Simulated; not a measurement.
## Structure optimisation: chromium, simple cubic

Level of theory: DFT, r2SCAN, plane waves (500 eV) with PAW, scalar-relativistic. The PAW files were generated under PBE, with cores re-solved for the functional.

k-point mesh 13×13×13, Fermi-Dirac smearing 0.1 eV, no spin polarisation. Cell and atoms relax.

Starting structure:

```yaml
crystal:
  lattice:
    - [2.3484326893, 0.0, 0.0]
    - [0.0, 2.3484326893, 0.0]
    - [0.0, 0.0, 2.3484326893]
  atoms:
    - { symbol: Cr, position: [0.0, 0.0, 0.0] }
hamiltonian:
  xc: r2scan
  pseudopotentials:
    kind: paw
    paw:
      Cr: "pseudopotentials/Cr.paw"
basis:
  ecutwfc: 500
  fft_grid_basis: typed
kpoints:
  mp_grid: { grid: [13, 13, 13], shift: [0, 0, 0] }
magnetization:
  spin_polarized: false
scf:
  occupations: { method: fermi_dirac, width: 0.1 }
relax:
  max_steps: 60
  f_tol: 0.01
  cell: {}
```

Task: What cell does the relaxation end in?

Result: Pm-3m with a = 2.318 Å; 12.45 Å³ per atom against 12.95 at the start (-3.9 %).

Task: How much energy does the relaxation gain?

Result: 12.0 meV per atom.

Spin polarisation is off here; a magnetic state may lie lower.

Run time: the r2SCAN relaxation behind this needed 12 s of wall time on one thread of Intel Xeon Platinum 8259CL (Skylake/Cascade Lake). The command was `dft run input.yaml --threads 1 --pin off --max-ram 3584MiB --backend cpu --events-out ev --progress --plain --runs-dir out`. The host was shared with other jobs. The program was a development build.
